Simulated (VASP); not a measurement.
The system is SnSeS.

```
Sn Se S
1.0
     3.75544    0.00000    0.00000
    -1.87772    3.25230    0.00000
     0.00000    0.00000    6.36637
Sn Se S
1 1 1
Direct
  0.00000 0.00000 0.00000
  0.33333 0.66667 0.23465
  0.66667 0.33333 0.76535
```

The cell comes from a database or a generator and needn't be the stable form of this composition.

```yaml
Program: VASP 6.6.1
Task: relaxation of cell and atoms
Functional: LDA
Potentials_or_basis: VASP PAW LDA potentials, release 64 (Sn_d, Se, S)
Cutoff: 300 eV
k_mesh: 5 × 5 × 3
Occupations: gaussian, width 0.02 eV
Spin: no spin polarisation
```

At the start: pressure -1.0 GPa; volume 25.92 Å³/atom.

How do energy, volume and symmetry change on relaxing?

Over 24 steps the energy falls by 34.2 meV/atom and the volume is 23.28 Å³/atom (-10.2 %); space group P3m1 (No. 156, to 0.05 Å).

The path:
```tsv
step	energy change (eV)	largest force (eV/Å)	pressure (GPa)	volume (Å³)
1	0.0000	1.1881	-0.97	77.76
2	-0.0550	0.3493	-0.09	76.00
3	-0.0555	0.2789	-0.20	76.16
4	-0.0608	0.1917	-0.26	75.73
5	-0.0650	0.0698	-0.45	74.47
6	-0.0656	0.0108	-0.39	74.79
7	-0.0694	0.0328	-0.17	74.23
8	-0.0777	0.1658	0.58	72.57
9	-0.0767	0.4402	2.49	69.29
10	-0.0803	0.3046	1.52	70.97
11	-0.0823	0.2941	1.47	70.84
12	-0.0876	0.2633	1.32	70.44
13	-0.0954	0.2015	1.12	69.63
14	-0.0972	0.1462	0.98	67.97
15	-0.0989	0.1580	1.04	68.64
16	-0.1012	0.1052	0.56	69.12
17	-0.1022	0.0603	0.00	69.72
18	-0.1022	0.0610	-0.05	69.75
19	-0.1024	0.0413	-0.01	69.76
20	-0.1027	0.0220	0.06	69.78
21	-0.1027	0.0179	0.05	69.78
22	-0.1027	0.0116	0.01	69.81
23	-0.1027	0.0020	-0.07	69.87
24	-0.1027	0.0057	-0.03	69.85
```

Final structure:
```yaml
crystal:
  lattice:
    - [3.71870, 0.00000, 0.00000]
    - [-1.85935, 3.22049, 0.00000]
    - [0.00000, 0.00000, 5.83229]
  atoms:
    - { symbol: Sn, position: [0.00000, 0.00000, 0.99188] }
    - { symbol: Se, position: [0.33333, 0.66667, 0.26419] }
    - { symbol: S, position: [0.66667, 0.33333, 0.74393] }
```

Caveat: the cutoff is under 1.25 times the usual one of these potentials, so pressure, stress and relaxed cells hold a basis-set (Pulay) error.

Cost: the LDA cell relaxation behind this (3 atoms in its input) took 35 s of wall time on one MPI rank of Intel Xeon 6975P-C (Granite Rapids). Command: `mpirun -np 1 vasp_std > vasp.out`. The host was shared with other jobs, which can slow a run.
